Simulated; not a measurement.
# BaS: a single-point run

The task is a single-point run on BaS. The structure is shown as the input types it.

Computed with an electronic-structure code (density functional or hybrid calculation with the settings of its input, plane waves (as first typed), unless a step's input says otherwise).

5 further runs of the same task are left out: 1 for a known fault of the program, 4 that didn't finish.

## 1. Starting point

It takes space group Fm-3m (No. 225, cubic). Conventional cell: a = 6.424 Å, b = 6.424 Å, c = 6.424 Å, α = 90.00°, β = 90.00°, γ = 90.00°. Around Ba (site symmetry m-3m) lie 6 S at 3.21 Å. Around S (site symmetry m-3m) lie 6 Ba at 3.21 Å.

Structure file:

```xyz
2
Lattice="0.0000 3.2118 3.2118 3.2118 0.0000 3.2118 3.2118 3.2118 0.0000" Properties=species:S:1:pos:R:3 pbc="T T T"
Ba    0.0000    0.0000    0.0000
S     3.2118    3.2118    3.2118
```

## 2. The run

input.yaml reads:

```yaml
crystal:
  lattice:
    - [0.0, 3.2117958733, 3.2117958733]
    - [3.2117958733, 0.0, 3.2117958733]
    - [3.2117958733, 3.2117958733, 0.0]
  atoms:
    - { symbol: Ba, position: [0.0, 0.0, 0.0] }
    - { symbol: S, position: [0.5, 0.5, 0.5] }
kpoints:
  mp_grid: { grid: [6, 6, 6] }
hamiltonian:
  xc: pbe
scf:
  occupations: { method: gaussian, width: 1.5 }
  n_extra_bands: 4
output:
  forces: true
  stress: true
  eigenvalues: true
```

The run is started by

```console
$ dft run input.yaml --threads 4 --pin off --max-ram 3686MiB --backend cpu --events-out ev --progress --plain --runs-dir out
```

Q: Will this input give a usable result? If not, why, and what should change?

The program finished normally. Convergence says nothing about whether the input makes sense.

In the input, scf.occupations.method is gaussian; scf.occupations.width is 1.5. A smearing this wide moves electrons out of filled levels into empty ones.

The test: delete scf.occupations.width (the default then holds) and set scf.occupations.method to fixed.

Timing: of two timed runs behind this (inputs of 2 atoms), the shorter needed 3.5 s of wall time and the longer 3.6 s, on 4 threads (processor not recorded). For example: PBE single point, 3.6 s. The program was a development build.
